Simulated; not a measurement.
## LaOF (PbFCl-type structure)

The computed numbers are results of r²SCAN, scalar-relativistic (no spin polarisation) in a plane-wave PAW code at 500 eV, 6×6×4 k-mesh, Gaussian smearing of 0.05 eV. The datasets are the program's generated set soft_2.

```
CELL_PARAMETERS angstrom
3.98162 0.00000 0.00000
0.00000 3.98162 0.00000
0.00000 0.00000 6.02488
ATOMIC_POSITIONS crystal
La 0.50000 0.00000 0.20794
La 0.00000 0.50000 0.79206
O 0.00000 0.00000 0.00000
O 0.50000 0.50000 0.00000
F 0.50000 0.00000 0.61456
F 0.00000 0.50000 0.38544
```

The Crystallography Open Database holds a cell of this formula and space group, from which this one stands far in volume, proportions or bonds. The database's entry of this formula in the relaxed cell's space group, P4/nmm, has axes of 4.085 × 4.085 × 5.830 Å and 16.21 Å³/atom (2015), the relaxed one 3.982 × 3.982 × 6.025 Å and 15.92.

Cell and atoms are those of this level's equilibrium.

Elastic constants come from the stress of slightly strained cells with relaxed atoms, in GPa, Voigt order xx, yy, zz, yz, xz, xy in the Cartesian frame of the vectors above.

Give the elastic tensor.

```
143.7  26.0  71.9   0.0   0.0   0.0
 26.0 143.7  71.9   0.0   0.0   0.0
 71.9  71.9 175.9   0.0   0.0   0.0
  0.0   0.0   0.0  -0.4   0.0   0.0
  0.0   0.0   0.0   0.0  -0.4   0.0
  0.0   0.0   0.0   0.0   0.0  45.2
```

Is the crystal mechanically stable, and what are its polycrystalline moduli?

Unstable: the tensor has an eigenvalue of -0.4 GPa, so some strain lowers the energy and averaged moduli mean nothing. This holds for the static lattice at 0 K; thermal motion can hold such a phase at higher temperature.

Run time: 4.1 min on 4 threads of Arm Neoverse V1, with other jobs on the host, peak memory 0.73 GiB.

No spin–orbit coupling, a notable omission for heavy elements.
